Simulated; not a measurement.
# Structure optimisation: zirconium, dhcp

Theory: DFT, BLYP, plane waves (420 eV) with PAW, scalar-relativistic. The PAW files were generated under PBE, with cores re-solved for the functional.

k-point mesh 11×11×3, Fermi-Dirac smearing 0.1 eV, no spin polarisation. Cell and atoms relax.

Starting structure:

```
Zr
1.0
     3.20506    0.00000    0.00000
    -1.60253    2.77567    0.00000
     0.00000    0.00000   10.46774
Zr
4
Direct
  0.00000 0.00000 0.00000
  0.00000 0.00000 0.50000
  0.33333 0.66667 0.25000
  0.66667 0.33333 0.75000
```

The pressure at the start is 3.5 GPa. By how much does the volume change?

From 23.28 to 24.20 Å³ per atom, 4.0 %. The final cell has a = 3.252 Å, c = 10.572 Å (c/a = 3.251).

How much energy does the relaxation gain?

10.0 meV per atom.

Path of the relaxation (the plane waves are chosen anew near the end, which can shift the energy a little):

```tsv
step	E − E(final) (meV/atom)	V (Å³/atom)	P (GPa)	max force (eV/Å)
0	10.02	23.281	3.55	0.000
1	0.22	24.257	-0.19	0.000
2	0.17	24.210	-0.01	0.000
3	0.16	24.202	0.02	0.000
4	0.00	24.202	0.02	0.000
```

The BLYP relaxation behind this (4 atoms in its input) took 14 s of wall time on 2 threads of Arm Neoverse V1. Command: `dft run input.yaml --threads 2 --pin off --max-ram 5120MiB --backend cpu --events-out ev --progress --plain --runs-dir out`. The host was shared, and the program was a development build.
